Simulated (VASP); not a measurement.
**VASP run on AuIO**

System: AuIO (dumbbells prototype, strained and with displaced atoms), 3 atoms in the cell.

VASP input. INCAR
```
ISMEAR = -1
SIGMA = 0.15
ISIF = 2
LSORBIT = .TRUE.
MAGMOM = 0 0 0  0 0 0  0 0 0
LMAXMIX = 4
ISYM = -1
NBANDS = 48
LASPH = .TRUE.
NELM = 200
LREAL = .FALSE.
EDIFF = 1E-7
ALGO = Normal
GGA_COMPAT = .FALSE.
PREC = Accurate
ENCUT = 680
ISTART = 1
ICHARG = 0
NELMIN = 4
```

KPOINTS
```
mesh
0
Gamma
2 2 2
0.5 0.5 0.5
```

POSCAR
```
AuIO
1.0
    -3.409092    0.017496    3.580169
    -0.146208    3.320930    3.451457
    -3.475382    3.515932   -0.048795
I Au O
1 1 1
Direct
  0.694466 0.502933 0.653536
  0.148609 0.934448 0.047786
  0.290175 0.063162 0.256040
```

Potentials (PBE.64), in the order of POSCAR: I Au O

The WAVECAR comes from an earlier, cheaper step on the same cell.

What the run gave

```
Pressure             : -2.19 GPa
Free energy TOTEN    : -8.3761 eV
Energy (σ→0)         : -8.2114 eV
Smearing term TS     : 109.8 meV/atom
Valence electrons    : 24
Irreducible k-points : 8
```

| atom | Fx (eV/Å) | Fy (eV/Å) | Fz (eV/Å) |
| --- | --- | --- | --- |
| I1 | 0.224 | -0.148 | -0.184 |
| Au2 | 0.437 | -0.373 | 0.141 |
| O3 | -0.661 | 0.521 | 0.043 |

Stress in kB (compression positive), XX YY ZZ XY YZ ZX:
```
-35.24  -24.74  -5.61  -26.54  10.21  -12.74
```

VASP prints the stress at a fixed plane-wave basis, so it holds the Pulay stress of this cutoff.

The k-mesh is coarse, so these values belong to this mesh and can lie far from the converged ones. The elements were drawn onto a prototype; most such cells aren't known phases.

The VASP run behind this (3 atoms in its input) took 3.8 min of wall time on one MPI rank (processor not recorded). The command was `vasp_ncl`. The host was shared with other jobs.
